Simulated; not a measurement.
Theory: DFT PBE, scalar-relativistic, plane waves, PAW. Cutoff 420 eV, Γ-centred meshes of about 0.25 Å⁻¹ or finer for metals and 0.3 Å⁻¹ for insulators (2π included), Gaussian smearing. No spin polarisation.

All energies are static (0 K, no zero-point motion).

Two relaxed structures of Ta3F2:

1.

Space group P-3m1 (No. 164). a = 2.919 Å, b = 2.919 Å, c = 11.153 Å, α = 90.00°, β = 90.00°, γ = 120.00°
| atom | site | symmetry | x | y | z |
| --- | --- | --- | --- | --- | --- |
| Ta | 2d | 3m. | 0.6667 | 0.3333 | 0.7726 |
| Ta | 1a | -3m. | 0.0000 | 0.0000 | 0.0000 |
| F | 2d | 3m. | 0.3333 | 0.6667 | 0.6424 |

2.

Space group I4/mmm (No. 139). a = 3.241 Å, b = 3.241 Å, c = 19.257 Å, α = 90.00°, β = 90.00°, γ = 90.00°
```tsv
atom	site	symmetry	x	y	z
Ta	4e	4mm	0.0000	0.0000	0.4129
Ta	2a	4/mmm	0.0000	0.0000	0.0000
F	4e	4mm	0.0000	0.0000	0.3158
```

Problem. Which is lower in energy, and by how much?

Solution. Cell 1 is lower, by 33 meV/atom. Cell 1 has space group P-3m1 (No. 164), 16.5 Å³/atom and no gap on its mesh; cell 2 has space group I4/mmm (No. 139), 20.2 Å³/atom and no gap. Counting F atoms around Ta (those within 1.25 times the shortest such distance or 1.15 times the sum of covalent radii, 1.27 where that leaves under three; a plus sign parts nearer from farther groups; the shortest distance is added where it exceeds 1.18 times the sum of covalent radii; a slash parts the counts of unlike sites), cell 1 has Ta 3/6+6 from 4.3 Å and cell 2 has Ta 1/8 from 4.2 Å. In cell 1, Ta on a site of symmetry 3m is surrounded by 3 F at 2.23 Å and 9 Ta at 2.92–3.05 Å; around Ta on a site of symmetry -3m lie 12 Ta at 2.92–3.05 Å; around F lie 3 Ta at 2.23 Å. In cell 2, around Ta on a site of symmetry 4mm lie 1 F at 1.87 Å and 4 Ta at 2.84 Å; Ta on a site of symmetry 4/mmm has 8 Ta at 2.84 Å and 4 Ta at 3.24 Å; F is surrounded by 1 Ta at 1.87 Å. Both come from trial cells of a structure search, whose lowest cell (P-1, 16.5 Å³/atom) lies 168 meV/atom below the lower of the two.

Spin–orbit coupling, which can matter for Ta, is left out. In P-3m1, I4/mmm an odd number of electrons in the primitive cell allows no gap without spin; a larger cell or a magnetic state could open one. Trial moments fell under 0.15 μB along the way in P-3m1 and I4/mmm; another start might hold them. Cell 1 has imaginary phonons (to 39i cm⁻¹), so it is a saddle point at this level. Other cells relaxed within their symmetry can be saddle points. Some candidate types were left out of the draw beforehand, so a known form may be missing.

Wall-clock times, where recorded: PBE single point (4 runs, 5 atoms), 5.4 to 21 s each on one thread; PBE cell relaxation (3 runs, 5 atoms), 35 s to 1.8 min each on 1 to 4 threads; PBE phonon run, 4.5 min on 3 threads. They ran on Intel Xeon 6975P-C (Granite Rapids). Launch command of the longest: `dft run input.yaml --threads 3 --pin off --max-ram 7680MiB --backend cpu --events-out ev --progress --plain --runs-dir out`. Each time covers all that its run computed. The hosts were shared with other jobs. The program was a development build.
